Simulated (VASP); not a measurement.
Here is a VASP 6.6.1 calculation.

The input POSCAR:

```
GaP
1.0
    3.8300000000      0.0000000000      0.0000000000
   -1.9150000000      3.3168773000      0.0000000000
    0.0000000000      0.0000000000      6.3200000000
Ga P
2 2
Direct
    0.3333333300      0.6666666700      0.0000000000
    0.6666666700      0.3333333300      0.5000000000
    0.3333333300      0.6666666700      0.3770000000
    0.6666666700      0.3333333300      0.8770000000
```

INCAR.step1

```
SYSTEM = GaP
ALGO     = Fast           ! electronic algorithm
EDIFF    = 1E-6           ! SCF threshold, eV
ENCUT    = 520            ! plane-wave cutoff, eV
GGA      = PS             ! functional
ISIF     = 2              ! what is computed and relaxed
ISMEAR   = 0              ! smearing method
LASPH    = .True.         ! aspherical terms in the spheres
LCHARG   = .True.         ! write CHGCAR
LREAL    = .False.        ! projectors in reciprocal space
LWAVE    = .False.        ! write WAVECAR
NELM     = 100            ! most SCF steps
PREC     = Accurate       ! precision mode
SIGMA    = 0.02           ! smearing width, eV
```

KPOINTS.step1

```
k-points
0
Gamma
  8 8 4
  0 0 0
```

File INCAR.step2:

```
SYSTEM = GaP
ALGO     = Fast           ! electronic algorithm
EDIFF    = 1E-6           ! SCF threshold, eV
ENCUT    = 520            ! plane-wave cutoff, eV
GGA      = PS             ! functional
ICHARG   = 11             ! starting density
ISIF     = 2              ! what is computed and relaxed
ISMEAR   = 0              ! smearing method
LASPH    = .True.         ! aspherical terms in the spheres
LCHARG   = .False.        ! write CHGCAR
LREAL    = .False.        ! projectors in reciprocal space
LWAVE    = .False.        ! write WAVECAR
NELM     = 100            ! most SCF steps
PREC     = Accurate       ! precision mode
SIGMA    = 0.05           ! smearing width, eV
```

KPOINTS.step2

```
path GMKGALHA,LM,KH
15
line-mode
reciprocal
 0.0000000000  0.0000000000  0.0000000000  G
 0.5000000000  0.0000000000  0.0000000000  M

 0.5000000000  0.0000000000  0.0000000000  M
 0.3333333333  0.3333333333  0.0000000000  K

 0.3333333333  0.3333333333  0.0000000000  K
 0.0000000000  0.0000000000  0.0000000000  G

 0.0000000000  0.0000000000  0.0000000000  G
 0.0000000000  0.0000000000  0.5000000000  A

 0.0000000000  0.0000000000  0.5000000000  A
 0.5000000000  0.0000000000  0.5000000000  L

 0.5000000000  0.0000000000  0.5000000000  L
 0.3333333333  0.3333333333  0.5000000000  H

 0.3333333333  0.3333333333  0.5000000000  H
 0.0000000000  0.0000000000  0.5000000000  A

 0.5000000000  0.0000000000  0.5000000000  L
 0.5000000000  0.0000000000  0.0000000000  M

 0.3333333333  0.3333333333  0.0000000000  K
 0.3333333333  0.3333333333  0.5000000000  H
```

Potentials or basis: VASP PAW PBE potentials, release 64 (Ga_d, P).

The run is started by

```sh
$ cat potpaw_PBE.64/Ga_d/POTCAR potpaw_PBE.64/P/POTCAR > POTCAR
$ cp INCAR.step1 INCAR
$ cp KPOINTS.step1 KPOINTS
$ mpirun -np 1 vasp_std > vasp.out
$ cp INCAR.step2 INCAR
$ cp KPOINTS.step2 KPOINTS
$ mpirun -np 1 vasp_std > vasp.out
```

(1) Estimate the band gap on the k mesh.

(2) Estimate the band gap along the path.

Answers

(1) 1.30 eV, direct.

(2) 1.30 eV, direct.

Caveat: the log is that of the step along the path at fixed density, whose energy, stress, charges and moments have no meaning.

The PBEsol band structure behind this (4 atoms in its input) took 1.7 min on one MPI rank of Intel Xeon 6975P-C (Granite Rapids). The host was shared with other jobs, which can slow a run.
